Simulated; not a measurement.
MgS (NiAs type), relaxed with r2SCAN, was run in a plane-wave code under altered settings. All numbers are computed, without spin polarisation but where a row says otherwise.

```yaml
crystal:
  lattice:
    - [3.64543, 0.00000, 0.00000]
    - [-1.82272, 3.15704, 0.00000]
    - [0.00000, 0.00000, 6.14736]
  atoms:
    - { symbol: Mg, position: [0.00000, 0.00000, 0.00000] }
    - { symbol: Mg, position: [0.00000, 0.00000, 0.50000] }
    - { symbol: S, position: [0.33333, 0.66667, 0.25000] }
    - { symbol: S, position: [0.66667, 0.33333, 0.75000] }
```

The base run's other keys:
```yaml
kpoints:
  mp_grid: { grid: [6, 6, 4] }
hamiltonian:
  xc: pbe
scf:
  occupations: { method: fixed }
  n_extra_bands: 5
```

It takes 7 iterations with 1353 plane waves at 420 eV and 21 k points, and leaves a mean stress of +1.25 GPa. The gap over this mesh is 3.414 eV. It ran on 4 threads of Intel(R) Xeon(R) Platinum 8259CL CPU @ 2.50GHz (Skylake/Cascade Lake) (shared host).

Outcomes, with energy and stress as changes against the base:
```
                                setting            outcome  ΔF (meV/atom)  Δ mean stress (GPa)  gap on the mesh (eV)  iterations  wall time
                  scf.n_extra_bands: 24          converged            0.0                 0.00                 3.414           6     0.99 s
                     basis.ecutwfc: 500          converged           -0.2                 0.00                 3.414           6     0.97 s
                    hamiltonian.xc: lda          converged              –                -4.46                 3.188           6     0.78 s
 kpoints.mp_grid.shift: [0.5, 0.5, 0.5]  converged, warned           -1.0                -0.02                 3.769           7     0.89 s
           hamiltonian.dispersion: d3bj          converged           -353                -3.34                 3.414           7        1 s
                 hamiltonian.xc: pbesol          converged              –                -2.10                 3.327           6     0.83 s
 scf.occupations: methfessel_paxton 0.5          converged            0.0                 0.00                 3.414           7     0.83 s
              scf.occupations: cold 0.2          converged            0.0                 0.00                 3.414           7     0.76 s
                     scf.mixing.ndim: 2          converged            0.0                 0.00                 3.414           6     0.72 s
   scf.convergence.dr2_threshold: 1e-12          converged            0.0                 0.00                 3.414          10     0.98 s
scf.occupations: methfessel_paxton 0.05          converged            0.0                 0.00                 3.414           7     0.85 s
            scf.occupations: cold 0.001          converged            0.0                 0.00                 3.414           7     0.86 s
                   hamiltonian.xc: b3pw            refused              –                    –                     –           –     0.03 s
```
A dash marks a value that wasn't obtained or can't be compared. Stress is positive in compression. Its mean hides that meshes of lower symmetry stress the axes unequally. The base took 1 s.

- hamiltonian.xc: lda. The mean stress moves by -4.46 GPa and the gap on the mesh by -0.226 eV (to 3.188). It's another functional on the same cell, so totals aren't comparable.
- kpoints.mp_grid.shift: [0.5, 0.5, 0.5]. The free energy moves by -1.0 meV an atom, the mean stress by -0.02 GPa and the gap on the mesh by +0.355 eV (to 3.769). The mesh breaks the crystal's symmetry, so the stress, and any force that symmetry no longer fixes, lose it too. The gap changes mostly because other points are sampled; a mesh that misses a band edge overestimates it. Warned: symmetry narrowed by mesh.
- hamiltonian.dispersion: d3bj. The free energy moves by -353 meV an atom, the mean stress by -3.34 GPa and the gap on the mesh by 0.000 eV (to 3.414). A pairwise correction adds to energy, forces and stress and leaves the bands alone.
- hamiltonian.xc: pbesol. The mean stress moves by -2.10 GPa and the gap on the mesh by -0.087 eV (to 3.327). It's another functional on the same cell, so totals aren't comparable.
- hamiltonian.xc: b3pw. The input is refused before any iteration. Error: YAML parse error: line 14 column 7: hamiltonian.xc: unknown variant `b3pw`, expected one of […]

Within 1 meV an atom, 0.1 GPa and 0.005 eV of the base stay: scf.n_extra_bands: 24; basis.ecutwfc: 500; scf.occupations: methfessel_paxton 0.5; scf.occupations: cold 0.2; scf.mixing.ndim: 2; scf.convergence.dr2_threshold: 1e-12; scf.occupations: methfessel_paxton 0.05; scf.occupations: cold 0.001.
